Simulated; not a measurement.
**SrLi$_{2}$GeSe$_{4}$, a known structure type with other elements, at an estimated volume**

```
Ge Se Sr Li
1.0
    -3.38072    3.38072    4.00550
     3.38072   -3.38072    4.00550
     3.38072    3.38072   -4.00550
Ge Se Sr Li
1 4 1 2
Direct
  0.50000 0.50000 0.00000
  0.14205 0.53335 0.00000
  0.46665 0.46665 0.60870
  0.53335 0.14205 0.00000
  0.85795 0.85795 0.39130
  0.00000 0.00000 0.00000
  0.75000 0.25000 0.50000
  0.25000 0.75000 0.50000
```

The numbers come from plane-wave PAW DFT: PBEsol, no spin polarisation, 420 eV, 6×6×6 Γ-centred k points, fermi-dirac occupations (width 0.0919 eV). Nothing was relaxed.

Task: What is the band gap?

Result: The gap is 1.46 eV, direct at the points sampled.

Task: What do density and ELF say about some of the short contacts?

Result: Ge–Se at 2.28 Å: least valence density 0.68 e/Å³ and ELF 0.64 there. Se–Li at 2.55 Å: least valence density 0.12 e/Å³ and ELF 0.05 there, a closed-shell (ionic or weak) contact. Sr–Se at 3.19 Å: least valence density 0.13 e/Å³ and ELF 0.09 there, a closed-shell (ionic or weak) contact. Both are smooth PAW fields, read partly inside the augmentation spheres.

Task: Is it stable against the elements?

Result: -1.11 eV an atom against the elements' usual phases (free molecules for gases, crystals otherwise, with no correction for O₂ or N₂), so it is bound against them; other compounds may still compete. Relaxing would lower it.

Task: Which element gives electrons and which takes them?

Result: Bader charges in e: Sr +1.47, Li +0.87, Ge +1.03, Se -1.06. In the mean Sr gives up most and Se takes most.

Task: Is the cell too large or too small?

Result: The pressure is 3.1 GPa (compression positive), so with the atoms held at these fractions the cell would first expand; the forces are large, so a full relaxation may end otherwise.

Task: Which atom feels the largest force, and which way?

Result: The largest is on Se4 (and as large on other atoms): 1.08 eV/Å, components (-0.62, 0.62, -0.63). It makes 179° with the line to a nearest neighbour, Ge1 at 2.28 Å, pointing away from it.

Origin: a known structure type with other elements, at an estimated volume, so it need not be a known compound.

Timing: the run behind this (8 atoms in its input) took 2.2 min of wall time on one thread (processor not recorded). The program was a development build.
